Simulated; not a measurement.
NiS: reading a single point

```
Ni S
1.0
     1.73470    3.02800   -0.00797
    -1.74837    3.03589    0.00533
    -0.01946   -0.00223    5.07532
Ni S
2 2
Direct
  0.99626 0.01998 0.99977
  0.01984 0.98999 0.49809
  0.31908 0.32493 0.22843
  0.66024 0.66407 0.75358
```

Method: PBE, collinear spin; PAW, plane waves to 420 eV, 6×6×4 (shifted by 0.5, 0.5, 0.5 steps) mesh, fermi-dirac occupations (width 0.1 eV), atoms fixed.

The state carries no moments; the state need not be the lowest.

- Electronic structure: It is a metal, with about 2.7 states/eV a cell as the mean within 0.25 eV of the Fermi level, mostly Ni d (59 %) and S p (34 %).
- Formation energy: -0.25 eV an atom against the elements' usual phases (free molecules for gases, crystals otherwise, with no correction for O₂ or N₂), so it is bound against them; other compounds may still compete. Relaxing would lower it.
- Charges: Bader charges in e: Ni +0.54, S -0.54. In the mean Ni gives up most and S takes most.
- Forces: The largest is on S3: 0.88 eV/Å, components (0.01, 0.49, 0.73). It makes 155° with the line to a nearest neighbour, Ni1 at 2.23 Å, pointing away from it.

Origin: a cell with some sites substituted, so it need not be a known compound. Caveats: the k mesh is coarse if the cell is a metal.

Time and hardware: the run behind this (4 atoms in its input) took 87 s of wall time on one thread (processor not recorded). The program was a development build.
